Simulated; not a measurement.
**Surface calculation: bcc Ta (111), 5 layers**

The slab is cut from the bcc crystal, the stable phase, as relaxed on PAW files (18.06 Å³/atom), with 16 Å of vacuum and a dipole correction:

```
Ta
1.0
     4.67448    0.00000    0.00000
    -2.33724    4.04822    0.00000
     0.00000    0.00000   19.81670
Ta
5
Direct
  0.83333 0.16667 0.40370
  0.16667 0.83333 0.45185
  0.50000 0.50000 0.50000
  0.83333 0.16667 0.54815
  0.16667 0.83333 0.59630
```

Level of theory: DFT with r²SCAN, scalar-relativistic, in the program; a Γ-centred 8×8×1 k mesh, Fermi–Dirac smearing of 0.08 eV, no spin polarisation. LAPW: all electrons, basis error target 1 meV/atom; PAW: frozen-core files, cutoff 500 eV.

The bulk energy comes from a cell in the slab's orientation on a 8×8×11 mesh. The surface energy is (E(slab) − N·E(bulk))/2A at zero smearing, the mean of both faces; thin slabs carry quantum-size effects.

Spin–orbit coupling is left out, which matters for the heavy atoms. The PAW files were made under PBE. The cell is 1×1, so reconstructions are forbidden, and in slabs of four or five layers the relaxations can be far larger than at a real surface.

Question: As cut, the LAPW slab lies 7.952 eV above 5 atoms of bulk. What surface energy is that?

Answer: Over two faces of 18.92 Å² it is 210.1 meV/Å², and times 16.02 J/m² per eV/Å² that gives γ = 3.367 J/m².

| method | γ as cut (J/m²) | γ relaxed (J/m²) | Φ as cut (eV) | Φ relaxed (eV) |
| --- | --- | --- | --- | --- |
| LAPW | 3.367 | ? | ? | 3.67 |

Question: Fill in "Φ as cut (eV)" for the row "LAPW".

Answer: 3.51.

Question: Fill in "γ relaxed (J/m²)" for the row "LAPW".

Answer: 2.968.

Question: How do the spacings between the planes relax?

Answer: From the bottom face up: d12 -14.9 % of 0.954 Å, d23 -10.3 % of 0.954 Å, d34 -10.3 % of 0.954 Å, d45 -14.9 % of 0.954 Å.

Question: What changes if the images along the normal are cut off in place of the dipole correction?

Answer: LAPW then gives: no gap, work function 3.67 eV; PAW: no gap, work function 3.68 eV.

Question: What changes if relativity is switched off, at the same positions?

Answer: LAPW then gives: no gap, work function 3.64 eV.

Question: A 4f core hole is made on one atom of each kind in every 1×1 cell (PAW hole dataset, neutral cell, valence without spin). What does it cost by layer?

Answer: layer 1 23.30 eV, layer 2 22.79 eV, layer 3 23.52 eV. Shifts between layers mean more than the absolute values, and a whole layer of holes screens otherwise than one hole.

Question: In the relaxed 1×1 cell, replace the outer, then the middle Ta by W, which changes a whole layer. What shift does this Z+1 picture give?

Answer: E(outer) − E(middle) = -0.13 eV by LAPW and -0.14 eV by PAW; a positive value puts the surface line at higher binding energy.

Timing: 14 timed runs behind this (inputs of 3 to 5 atoms) took 3.5 s to 4.1 min of wall time each (median 48 s), on 2 threads of Intel Xeon 6975P-C (Granite Rapids). Launch command: `dft run input.yaml --threads 2 --pin off --max-ram 4096MiB --backend cpu --events-out ev --progress --plain --runs-dir out`. The hosts were shared with other jobs. The program was a development build.
